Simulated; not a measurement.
Theory: DFT PBE, scalar-relativistic, plane waves, PAW. Settings: cutoff 420 eV, Γ-centred meshes spaced at most about 0.3 Å⁻¹, and about 0.25 Å⁻¹ or finer for metals (2π included), Gaussian smearing. No spin polarisation.

Energies over the elements count from the elements' standard structures at the same level (N₂ as a molecule), with no fitted energy shifts.

Temperature and zero-point effects are left out. The comparison covers the computed candidates alone. Kohn–Sham gaps at this level usually fall short of measured ones.

A search for Li3GeN2 gave 7 distinct relaxed structures. Coordination counts N atoms around Ge and Li (those within 1.25 times the shortest such distance or 1.15 times the sum of covalent radii, 1.27 where that leaves under three; a plus sign parts nearer from farther groups; the shortest distance is added where it exceeds 1.18 times the sum of covalent radii; a slash parts the counts of unlike sites). Cells relaxed within their symmetry can be saddle points.

Question: Which structure of Li3GeN2 came out lowest?

Answer: The one with space group Cm (No. 8), reached from: a relaxed cell, shaken at random and relaxed again. It has a = 8.447 Å, b = 6.129 Å, c = 5.215 Å, β = 101.6°, 11.0 Å³/atom, a gap of 1.06 eV on the mesh. Li on a site of symmetry 1 is surrounded by 3 N at 2.02–2.19 Å, 1 Li at 2.35 Å, 1 N at 2.50 Å, 2 Ge at 2.56–2.70 Å and 2 Li at 2.57–2.67 Å; Li on a site of symmetry m has 4 N at 2.18–2.24 Å, 2 Li at 2.46 Å, 1 Ge at 2.52 Å, 1 Ge at 2.72 Å and 2 Li at 2.82 Å; Ge on its first site is surrounded by 2 N at 1.84 Å, 2 N at 1.95 Å and 6 Li at 2.52–2.72 Å; N on a site of symmetry m has 1 Ge at 1.84 Å, 5 Li at 2.02–2.04 Å and 1 Li at 2.18 Å; 5 more sites not described. Its energy over the elements is −0.378 eV/atom. It lies below the elements, which doesn't yet make it stable against other compounds or structures. An observed structure of this formula, if there is one, may be missing.

```
Li Ge N
1.0
     4.22360   -3.06455    0.00000
     4.22360    3.06455    0.00000
    -1.04812    0.00000    5.10898
Li Ge N
6 2 4
Direct
  0.46816 0.03279 0.97422
  0.00950 0.00950 0.50053
  0.53352 0.00539 0.42601
  0.55742 0.55742 0.10700
  0.00539 0.53352 0.42601
  0.03279 0.46816 0.97422
  0.97777 0.97777 0.00930
  0.52428 0.52428 0.61960
  0.80410 0.80410 0.17263
  0.21016 0.70129 0.77925
  0.70129 0.21016 0.77925
  0.17647 0.17647 0.23219
```

Question: How much higher is the P-4m2 structure with 10.5 Å³/atom and coordination Li 4, Ge 4 (reached from: a cell proposed by chemical analogy)?

Answer: 166 meV/atom. It has no gap on its mesh.

Question: How much higher is the Cmm2 structure with 13.5 Å³/atom and coordination Li 2/2+4, Ge 16 from 3.9 Å (reached from: random cell)?

Answer: 231 meV/atom. It has no gap on its mesh. It holds N–N pairs (shortest 1.20 Å).

Some structure types and database cells were kept out of the candidates from the start, so a known form may be missing.
